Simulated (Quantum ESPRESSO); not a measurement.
**Al2O3: relaxation of the atoms with PBE**

Al2O3, a slab with vacuum:

```
Al O
1.0
     4.75900    0.00000    0.00000
    -2.37950    4.12141    0.00000
     0.00000    0.00000   23.99100
Al O
12 18
Direct
  0.00000 0.00000 0.32970
  0.00000 0.00000 0.76055
  0.66667 0.33333 0.51019
  0.66667 0.33333 0.39956
  0.33333 0.66667 0.69069
  0.33333 0.66667 0.58005
  0.00000 0.00000 0.48981
  0.00000 0.00000 0.60044
  0.66667 0.33333 0.67030
  0.66667 0.33333 0.23945
  0.33333 0.66667 0.30931
  0.33333 0.66667 0.41995
  0.30624 0.00000 0.27438
  0.00000 0.30624 0.27438
  0.69376 0.69376 0.27438
  0.97291 0.33333 0.45488
  0.66667 0.63957 0.45488
  0.36043 0.02709 0.45488
  0.63957 0.66667 0.63537
  0.33333 0.97291 0.63537
  0.02709 0.36043 0.63537
  0.69376 0.00000 0.54512
  0.00000 0.69376 0.54512
  0.30624 0.30624 0.54512
  0.36043 0.33333 0.72562
  0.66667 0.02709 0.72562
  0.97291 0.63957 0.72562
  0.02709 0.66667 0.36463
  0.33333 0.36043 0.36463
  0.63957 0.97291 0.36463
```

```
Program             : Quantum ESPRESSO 7.5
Task                : relaxation of the atoms
Functional          : PBE
Potentials or basis : GBRV 1.5 PBE
Cutoff              : 612 eV
Density cutoff      : 4898 eV
k mesh              : 4 × 4 × 1
Occupations         : fermi-dirac, width 0.05 eV
Spin                : no spin polarisation
Mixing beta         : 0.5
Most SCF iterations : 120
SCF threshold       : 6e-09 Ry
Most ionic steps    : 40
Forc conv thr       : 0.0004 Ry/bohr
Etot conv thr       : 1e-05 Ry
Ion dynamics        : bfgs
```

```yaml
Energy_gained_by_relaxing: 148.0 meV/atom
Ionic_steps: 15
Largest_force_after_relaxing: 0.009 eV/Å
Band_gap_on_the_k_mesh: 4.60 eV, direct
```

Forces in eV/Å, atoms in the order of the input:
```
Al   0.000  0.000 -0.009
Al   0.000  0.000  0.009
Al   0.000  0.000  0.001
Al   0.000  0.000 -0.005
Al   0.000  0.000 -0.001
Al   0.000  0.000  0.000
Al   0.000  0.000 -0.001
Al   0.000  0.000  0.005
Al   0.000  0.000  0.009
Al   0.000  0.000 -0.009
Al   0.000  0.000  0.001
Al   0.000  0.000  0.000
O    0.007 -0.004 -0.004
O    0.000  0.008 -0.004
O   -0.007 -0.004 -0.004
O    0.000  0.001  0.001
O   -0.001  0.000  0.001
O    0.001  0.000  0.001
O   -0.001  0.002  0.006
O   -0.001 -0.002  0.006
O    0.002  0.000  0.006
O    0.000 -0.001 -0.001
O    0.001  0.000 -0.001
O   -0.001  0.000 -0.001
O   -0.007  0.004  0.004
O    0.000 -0.008  0.004
O    0.007  0.004  0.004
O    0.001 -0.002 -0.006
O    0.001  0.002 -0.006
O   -0.002  0.000 -0.006
```

The path:
| step | energy change (eV) | largest force (eV/Å) |
| --- | --- | --- |
| 1 | 0.0000 | 6.3767 |
| 2 | -2.1299 | 4.2326 |
| 3 | -3.3004 | 1.8690 |
| 4 | -4.0086 | 1.1106 |
| 5 | -4.3574 | 0.4516 |
| 6 | -4.4060 | 0.2790 |
| 7 | -4.4315 | 0.1235 |
| 8 | -4.4360 | 0.0897 |
| 9 | -4.4387 | 0.0653 |
| 10 | -4.4394 | 0.0431 |
| 11 | -4.4398 | 0.0287 |
| 12 | -4.4400 | 0.0245 |
| 13 | -4.4402 | 0.0137 |
| 14 | -4.4402 | 0.0118 |
| 15 | -4.4403 | 0.0092 |

Final structure:
```
Al O
1.0
     4.75900    0.00000    0.00000
    -2.37950    4.12141    0.00000
     0.00000    0.00000   23.99100
Al O
12 18
Direct
  0.00000 0.00000 0.31922
  0.00000 0.00000 0.73533
  0.66667 0.33333 0.51062
  0.66667 0.33333 0.39917
  0.33333 0.66667 0.69187
  0.33333 0.66667 0.58210
  0.00000 0.00000 0.48938
  0.00000 0.00000 0.60083
  0.66667 0.33333 0.68078
  0.66667 0.33333 0.26467
  0.33333 0.66667 0.30813
  0.33333 0.66667 0.41790
  0.30612 0.98277 0.27051
  0.01723 0.32336 0.27051
  0.67664 0.69388 0.27051
  0.97424 0.33457 0.45416
  0.66543 0.63967 0.45416
  0.36033 0.02576 0.45416
  0.64511 0.66687 0.63821
  0.33313 0.97825 0.63821
  0.02175 0.35489 0.63821
  0.69243 0.99876 0.54584
  0.00124 0.69366 0.54584
  0.30634 0.30757 0.54584
  0.36054 0.35057 0.72949
  0.64943 0.00998 0.72949
  0.99002 0.63946 0.72949
  0.02155 0.66647 0.36179
  0.33353 0.35509 0.36179
  0.64491 0.97845 0.36179
```

Levels at points of the mesh, in eV from the valence-band top:
```csv
k point,band 70,band 71,band 72,band 73,band 74,band 75
"(0.00, 0.00, 0.00)",-0.01,0.00,0.00,4.60,4.69,6.00
"(0.00, -0.50, 0.00)",-0.27,-0.19,-0.13,5.68,5.68,7.70
```

Wall time 9.8 min on 8 MPI ranks on Intel(R) Xeon(R) Platinum 8375C CPU @ 2.90GHz (Ice Lake), on a shared host, peak memory 1.9 GiB a rank.

A hybrid or GW would open this gap; PBE tends to underestimate it.
